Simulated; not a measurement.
input.yaml

```yaml
crystal:
  lattice:
    - [-1.299122403, 1.5806047691, 1.1586874616]
    - [1.5806047691, -1.299122403, 1.1586874616]
    - [2.6463161729, 2.6463161729, -0.6431519925]
  atoms:
    - { symbol: Mn, position: [0.0416692098, 0.9583307902, 1.0] }
    - { symbol: Mn, position: [0.7083307902, 0.2916692098, 0.5] }
hamiltonian:
  xc: pbesol
  pseudopotentials:
    kind: paw
    paw:
      Mn: "pseudopotentials/Mn.paw"
basis:
  ecutwfc: 420
  fft_grid_basis: typed
kpoints:
  mp_grid: { grid: [17, 17, 9], shift: [0, 0, 0] }
magnetization:
  spin_polarized: false
scf:
  occupations: { method: fermi_dirac, width: 0.1 }
  lower_state_search: "off"
output:
  stress: true
  write_density: true
  write_potential: true
  elf: true
  volumetric_format: npy
```

Output

```
Warning: 8 symmetry operations that the atoms keep within the bar at which the run's group was sought (crystal.symmetry.tolerance 1.0e-5, or twice it) were not taken beside the 4 unitary ones that the detection took (of a slab, those that keep its plane). If the more symmetric cell is meant, write the vectors of crystal.lattice to more decimals, or, with the positions in fractional coordinates, give it by lengths and angles (which lays the cell in the standard orientation, to which the deck's other Cartesian keys then refer), with the lengths that are meant to be equal typed equal, the angles likewise, and each angle that the symmetry fixes typed at its exact value (of a frozen-density pass: in the run whose state it reads). The detection then takes those 8 too, where the atoms keep them as a group. The lattice (crystal.lattice as typed, or as saved on a frozen-density pass laid at its state's geometry) misses each of them by more than the tolerance, the farthest off changing a squared length by the fraction 7.5e-5. The run does not impose them: its cell is that one, or, where this deck is also told that its lattice was moved onto its group, that cell laid onto the operations that were taken. If the cell is strained on purpose, what lies past the tolerance is rightly left out.
Warning: the record states the generating functional pbe (its physics header spells it `PBE`), which answers neither for hamiltonian.xc's functional nor for the pbesol family's — results may be inconsistent (PPs are generated against a specific XC)
Engine: dft, aarch64-unknown-linux-gnu
Pseudopotentials: kind: paw
Pseudopotential: Mn, paw, valence charge 15, recommended cutoff 420 eV (normal) 
Functional definition: PBEsol
  exchange = pbesol_x
  correlation = pbesol_c
Crystal: 2 atoms, lattice volume = 18.181 Å³
Basis set: ecut = 420 eV, 337 PW (Γ)
Bands: 19, of which v1, the nominal top of the filled ones, is band 15 counted from 1 (14 counted from 0)
Symmetry: 4 space group operations
Space group: C2/c (ITA 15), of the structure as read, at distance tolerance 2.6e-5 Å
k-points: 693 of 2601
Non-local potential: Mn, projectors of the file, l = 0: 3, l = 1: 2, l = 2: 3, l = 3: 1
PAW form: soft (Blöchl's): semilocal exchange-correlation on the pseudo side does not see the compensation charge
PAW frozen core: Mn, regenerated for the run's functional, and the local potential with it (the file was generated under x = pbe(κ = 0.804, μ = 0.2195149727645171), c = pbe(β = 0.06672455060314922))
PAW one-centre angular grid: Mn, 590 points (default); XC on 64 Gauss nodes
Initial density: superposition of atomic densities (neutral atoms: chi_scale 0, normalization atom), corrected by the library's trained network
Initial wavefunctions: pseudopotential atomic-orbital guess
Functional: x = pbesol(κ = 0.804, μ = 0.12345679012345678), c = pbesol(β = 0.046)
SCF iter   1: F=—  HF=-7737.229798 eV  |F-HF|=—  |Δ(HF+E_count)|=         —  Δρ=1.76e-2  dr2=2.77e-2  ethr=1.77e-3  ⟨swp⟩=3.4  Hψ=48233  notcnv=0
SCF iter   2: F=—  HF=-7737.224729 eV  |F-HF|=—  |Δ(HF+E_count)|=   5.07e-3  Δρ=5.89e-3  dr2=3.00e-3  ethr=9.22e-5  ⟨swp⟩=2.4  Hψ=26583  notcnv=0
SCF iter   3: F=—  HF=-7737.224314 eV  |F-HF|=—  |Δ(HF+E_count)|=   4.15e-4  Δρ=1.26e-3  dr2=1.20e-4  ethr=9.98e-6  ⟨swp⟩=2.3  Hψ=20740  notcnv=0
SCF iter   4: F=—  HF=-7737.224299 eV  |F-HF|=—  |Δ(HF+E_count)|=   1.47e-5  Δρ=2.40e-4  dr2=5.49e-6  ethr=3.99e-7  ⟨swp⟩=2.0  Hψ=20959  notcnv=0
SCF iter   5: F=—  HF=-7737.224302 eV  |F-HF|=—  |Δ(HF+E_count)|=   2.41e-6  Δρ=7.16e-5  dr2=4.46e-7  ethr=1.83e-8  ⟨swp⟩=2.1  Hψ=18360  notcnv=0
SCF iter   6: F=-7737.224302 eV  HF=-7737.224302 eV  |F-HF|=3.30e-8  |Δ(HF+E_count)|=   1.11e-7  Δρ=2.08e-5  dr2=4.51e-8  ethr=3.33e-10  ⟨swp⟩=10.3  Hψ=106725  notcnv=0
SCF 1 converged in 6 iterations: F = -7737.224302 eV  dr2 = 4.51e-8
  Residual-converged pass: ⟨swp⟩=1.0  Hψ=15962  notcnv=0  max |occ|·‖R‖ = 7.1e-9 eV (tolerance 1.0e-8 eV)  dr2=4.51e-8  dr2_onsite=1.39e-8  max |Δocc| = 2.2e-10
SCF converged after 6 iterations
Free energy (F): -7737.224302 eV
Harris-Foulkes:  -7737.224302 eV  (|F-HF|=3.30e-8)
Internal energy: -7737.150321 eV  (E = F + TS)
E sigma→0 (E₀):  -7737.187312 eV
Entropy (-TS):   -0.073981 eV (-36.990 meV/atom)
Fermi energy:    24.352408 eV
--- Per-component energies (eV) ---
  E_band       = -193.961151
  E_kinetic    = 630.018941
  E_local      = -2768.890524  (includes V_loc(G=0)·N_el)
  E_nonlocal   = 475.335253
  E_hartree    = 1177.417382
  E_xc         = -235.061890
  E_vxc        = -302.610437  (∫ρ·V_xc dr)
  E_paw        = -2532.824540  (= ΣΔE_a)
  E_vpaw       = -582.663592  (= ΣTr[D̂ρ^β])
  E_aug_tail   = -0.000021  (compensation charges beyond the density's cutoff)
  E_ewald      = -4483.484221
  E_core_change = 0.339301  (= ΣΔE_core)
  E_smearing   = -0.073981  (= −TS)
  E_closure    = 0.000000  (closes the sum)
  Σ components = -7737.224302   (vs F -7737.224302, Δ=0.00e0)
--- Stress (GPa, compression-positive) ---
       52.015669      -0.041676       0.018638
       -0.041676      52.015669       0.018638
        0.018638       0.018638      52.047458
  P = ⅓ Tr σ = 52.0263 GPa (520.263 kbar)
--- Band table (eV; the first three rows and the last of 693) ---
  k-point 0: bands = ["-54.6895", "-54.3688", "-24.1092", "-22.9573", "-22.9573", "-22.7812", "-22.7812", "-22.7563", "15.4188", "18.9845", "23.0982", "23.0985", "23.1108", "23.7212", "23.7214", "24.3780", "24.3781", "25.4213", "26.3960"]
  k-point 1: bands = ["-54.6800", "-54.3786", "-24.0700", "-22.9520", "-22.9520", "-22.7989", "-22.7865", "-22.7865", "15.5733", "18.9952", "23.0402", "23.0404", "23.0450", "23.6541", "23.6543", "24.5218", "24.5219", "25.0052", "26.3935"]
  k-point 2: bands = ["-54.6526", "-54.4069", "-23.9567", "-22.9368", "-22.9368", "-22.9208", "-22.8019", "-22.8019", "16.0218", "18.9861", "22.8664", "22.9420", "22.9423", "23.4816", "23.4818", "24.0542", "24.8657", "24.8659", "26.3604"]
  k-point 692: bands = ["-54.3446", "-54.3261", "-24.0405", "-23.9944", "-23.1354", "-23.1179", "-23.0644", "-23.0642", "18.9264", "19.1795", "20.8774", "21.1246", "24.2288", "24.8973", "24.9317", "25.9392", "26.7898", "26.8355", "27.6525"]
```

The PBEsol equation of state behind this (2 atoms in its input) took 8.8 s of wall time on 2 threads (processor not recorded). The program was a development build.
